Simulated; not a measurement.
Theory: DFT PBE, scalar-relativistic, plane waves, PAW. All cells share a 420 eV cutoff and Γ-centred k meshes spaced about 0.3 Å⁻¹ or finer (0.25 for metals, 2π included). No spin polarisation.

All energies are static (0 K, no zero-point motion).

Compare these two cells of Be3AgRh4, each relaxed at this level.

A. Space group Im-3m (No. 229), cubic, a = 5.828 Å. Around Be lie 8 Rh at 2.52 Å, 2 Ag at 2.91 Å and 4 Be at 2.91 Å; around Ag lie 8 Rh at 2.52 Å and 6 Be at 2.91 Å; around Rh lie 2 Ag at 2.52 Å, 6 Be at 2.52 Å and 6 Rh at 2.91 Å.

B. Space group P-6m2 (No. 187), hexagonal, a = 2.754 Å, c = 15.134 Å. Around Be on a site of symmetry -6m2 lie 6 Rh at 2.34 Å and 6 Be at 2.75 Å; Be on a site of symmetry 3m is surrounded by 6 Rh at 2.30–2.36 Å and 6 Be at 2.75 Å; around Ag lie 6 Ag at 2.75 Å and 6 Rh at 2.91 Å; around Rh on its first site lie 3 Be at 2.30 Å, 6 Rh at 2.75 Å and 3 Ag at 2.91 Å; around Rh on its second site lie 6 Be at 2.34–2.36 Å and 6 Rh at 2.75 Å.

Question: Which form is favoured at zero pressure, and by what margin per atom?

Answer: B is lower, by 134 meV/atom. A has space group Im-3m (No. 229), 12.4 Å³/atom and no gap on its mesh; B has space group P-6m2 (No. 187), 12.4 Å³/atom and no gap. Counting all near atoms (those within 1.25 times the shortest distance at each site; a plus sign parts nearer from farther groups; a slash parts the counts of unlike sites), A has Be 8+6, Ag 8+6, Rh 8+6 and B has Be 6+6, Ag 12, Rh 3+6/6+6. Both come from trial cells of a structure search.

A magnetic state wasn't ruled out in cells without spin, among them P-6m2. Trial moments fell under 0.15 μB along the way in Im-3m; another start might hold them. B has imaginary phonons (to 92i cm⁻¹), so it is a saddle point at this level. A kick in its own cell came back all the same. Other cells relaxed within their symmetry can be saddle points.

Wall times, where recorded: PBE single point (2 runs, 8 atoms), 9.9 to 11 s each on one thread; PBE cell relaxation (2 runs, 8 atoms), 35 to 74 s each on one thread; PBE phonon run, 10 min on 3 threads. They ran on Intel Xeon Platinum 8488C (Sapphire Rapids). Launch command of the longest: `dft run input.yaml --threads 3 --pin off --max-ram 7680MiB --backend cpu --events-out ev --progress --plain --runs-dir out`. This isn't a like-for-like benchmark. The hosts were shared, so the times are rough. The program was a development build.
